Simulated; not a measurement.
## Al3GaN4 and its competing phases

These are results of an electronic-structure code, DFT PBE, scalar-relativistic, plane waves, PAW, not measurements. All cells share a 420 eV cutoff and Γ-centred k meshes spaced at most about 0.3 Å⁻¹ (2π included). No spin polarisation.

Formation energies are uncorrected and refer to the elements' standard structures at the same level (N₂ as a molecule).

These are static total energies at zero pressure.

The competitors are the elements and 8 reference phases of this chemical system (from databases or known types: Al2GaN3, Al3Ga, Al3GaN4, AlGa3, AlGa3N4, AlGaN2, AlN, GaN), relaxed at the same level; other known phases may be missing.

The candidate was reached from: Al and Ga ordered on zinc blende sites.

```
CELL_PARAMETERS angstrom
-2.21962 2.21962 4.43738
2.21962 -2.21962 4.43738
2.21962 2.21962 -4.43738
ATOMIC_POSITIONS crystal
Al 0.75000 0.25000 0.50000
Al 0.25000 0.75000 0.50000
Al 0.50000 0.50000 0.00000
Ga 0.00000 0.00000 0.00000
N 0.61508 0.12893 0.00000
N 0.12893 0.61508 0.00000
N 0.87106 0.87106 0.48614
N 0.38492 0.38492 0.51385
```

The lowest competing mixture at this composition:

```tsv
phase	space group	source	share of atoms	ΔE_f (eV/atom)
AlN	P6_3mc (No. 186)	COD	0.7500	-1.368
GaN	P6_3mc (No. 186)	Materials Project	0.2500	-0.443
```

Question: What are the hull's energy here, the candidate's formation energy and its margin?

Answer: The hull lies at -1.137 eV/atom, the weighted sum of the last column. The candidate has -1.120 eV/atom, which is 17 meV/atom above it (18 meV/atom from unrounded values). The candidate matches no cell in the subsets of the Crystallography Open Database and the Materials Project at hand. Such a margin is small enough for a metastable phase. Whether it is a true minimum wasn't tested by phonons.
